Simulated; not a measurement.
**Na$_{2}$Te: a prediction, then the measurements**

Theory: DFT PBE, scalar-relativistic, plane waves, PAW.

Settings: cutoff 420 eV, Γ-centred mesh 6×6×6 on the computed 3-atom cell, Gaussian smearing of 0.02 eV; no spin polarisation.

Relaxed structure:

```yaml
crystal:
  lattice:
    - [0.00000, 3.66658, 3.66658]
    - [3.66658, 0.00000, 3.66658]
    - [3.66658, 3.66658, 0.00000]
  atoms:
    - { symbol: Na, position: [0.25000, 0.25000, 0.25000] }
    - { symbol: Na, position: [0.75000, 0.75000, 0.75000] }
    - { symbol: Te, position: [0.50000, 0.50000, 0.50000] }
```

| Property | Result |
| --- | --- |
| Space group | Fm-3m (No. 225) |
| Volume per atom | 32.86 Å³ |
| Formation energy from the elements' standard states (uncorrected) | -0.940 eV/atom |
| Kohn–Sham band gap | 2.03 eV, direct at Γ |
| Orbital (Löwdin) character of the top 1 eV of the valence band | Te 5p 94 % |
| Orbital (Löwdin) character of the lowest 1 eV of the conduction band | Na 3s 63 %, Te 5s 21 %, Te 5p 15 % |
| Electron masses at the edge by direction of the standard setting (m_e; one valley, along these axes only; no spin-orbit coupling) | x: 0.21; y: 0.21; z: 0.21 |
| Hole masses at the edge by direction of the standard setting (m_e; one valley, along these axes only; no spin-orbit coupling) | x: 1.6, 1.6, 0.29; y: 1.6, 1.6, 0.29; z: 1.6, 1.6, 0.29 |
| Bader charge by site (e) | Na (2 in the cell) 0.80, Te (1 in the cell) -1.60 |

Spin-orbit coupling is left out, which matters for the bands of heavy elements.

**Against measurements.**

A measured lattice constant a of Na2Te is 7.314 Å (a printed reference work (data compilation)); the calculated 7.333 Å exceeds it by 0.3 %. The calculation is for 0 K without zero-point motion.

It comes from a database structure that was distorted and then relaxed. Kohn–Sham gaps at this level usually fall short of measured ones. Löwdin shares on free-atom orbitals overweight diffuse shells in the empty bands.

Wall-clock times with 3 atoms in the input, where recorded: PBE cell relaxation, 7.9 s; PBE single point, 35 s. They ran on one thread of Arm Neoverse N1. Launch command: `dft run input.yaml --threads 1 --pin off --max-ram 2560MiB --backend cpu --events-out ev --progress --plain --runs-dir out`. The times give a sense of scale, and aren't a controlled comparison. The hosts were shared with other jobs. The program was a development build.
